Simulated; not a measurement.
Energy ranking of CsAs3 structures

These are results of DFT PBE, scalar-relativistic, plane waves, PAW, not measurements. All cells share a 420 eV cutoff and Γ-centred k meshes spaced at most about 0.3 Å⁻¹ (about 0.25 or finer for metals, 2π included). No spin polarisation.

The zero of energy is the elements' standard structures at the same level; no fitted shifts are applied.

Temperature and zero-point effects are left out. Larger cells and other orderings weren't all tried, so the list isn't exhaustive. The k mesh leaves some 4 meV/atom of noise in the energy of each metallic cell. Kohn–Sham gaps at this level usually fall short of measured ones. The reference form of As is held partly by dispersion forces, which this level lacks.

Invented guesses were relaxed alike, and ends that match in structure were merged. ΔE counts from the first row. Coordination counts As atoms around Cs (those within 1.25 times the shortest such distance or 1.15 times the sum of covalent radii, 1.27 where that leaves under three; a plus sign parts nearer from farther groups). The ends were matched against large subsets of the Crystallography Open Database and the Materials Project, so a missing match doesn't prove that a structure is unreported.

| # | reached from | type and space group | atoms | Å³/atom | coordination | ΔE (meV/atom) | gap on mesh (eV) | in databases |
| --- | --- | --- | --- | --- | --- | --- | --- | --- |
| 1 | SbPd3 type (P6_3/mmc) | Ni3Sn (D0_19), P6_3/mmc (No. 194) | 8 | 32.9 | Cs 12 | 0 | 0.00 | no match |
| 2 | TiMo3 type (Immm) | Immm (No. 71) | 4 | 30.3 | Cs 12 | 152 | 0.00 | no match |
| 3 | random cell | P4/mmm (No. 123) | 4 | 49.9 | Cs 8 | 182 | 0.21 | no match |
| 4 | random cell | R-3m (No. 166) | 4 | 54.2 | Cs 6 | 184 | 0.96 | no match |
| 5 | TiAl3 (D0_22) type (I4/mmm) | TiAl3 (D0_22), I4/mmm (No. 139) | 4 | 26.2 | Cs 12 | 626 | 0.00 | no match |
| 6 | Cu3Au (L1_2) type (Pm-3m) | Cu3Au (L1_2), Pm-3m (No. 221) | 4 | 26.2 | Cs 12 | 628 | 0.00 | no match |
| 7 | random cell | BiF3 (D0_3), Fm-3m (No. 225) | 4 | 26.4 | Cs 8+6 | 637 | 0.00 | no match |

The lowest: Space group P6_3/mmc (No. 194), hexagonal, a = 7.420 Å, c = 5.518 Å. Cs has 12 As at 3.77–3.95 Å; around As lie 2 As at 2.52 Å, 4 As at 3.12 Å and 4 Cs at 3.77–3.95 Å. Its energy over the elements is −0.03 eV/atom. A negative formation energy is needed for stability but isn't enough: competing phases decide. An observed structure of this formula, if there is one, may be missing.

```yaml
crystal:
  lattice:
    - [7.41994, 0.00000, 0.00000]
    - [-3.70997, 6.42586, 0.00000]
    - [0.00000, 0.00000, 5.51780]
  atoms:
    - { symbol: Cs, position: [0.66667, 0.33333, 0.25000] }
    - { symbol: Cs, position: [0.33333, 0.66667, 0.75000] }
    - { symbol: As, position: [0.22631, 0.11316, 0.75000] }
    - { symbol: As, position: [0.88684, 0.11316, 0.75000] }
    - { symbol: As, position: [0.88684, 0.77369, 0.75000] }
    - { symbol: As, position: [0.77369, 0.88684, 0.25000] }
    - { symbol: As, position: [0.11316, 0.88684, 0.25000] }
    - { symbol: As, position: [0.11316, 0.22631, 0.25000] }
```

The second: Space group Immm (No. 71), orthorhombic, a = 3.466 Å, b = 6.738 Å, c = 10.395 Å. Cs is surrounded by 2 Cs at 3.47 Å and 12 As at 3.76–3.85 Å; As on a site of symmetry mm2 is surrounded by 2 As at 2.54 Å, 2 As at 3.47 Å, 1 As at 3.72 Å and 4 Cs at 3.76–3.85 Å; As on a site of symmetry mmm has 4 As at 2.54 Å, 2 As at 3.47 Å and 4 Cs at 3.79 Å. Counting As atoms around Cs, the first and the second both have Cs 12. The first holds As–As units of three or more atoms (shortest 2.52 Å); the second holds As–As chains (shortest 2.54 Å). Cells relaxed within their symmetry can be saddle points. Some candidate types were left out of the draw beforehand, so a known form may be missing.
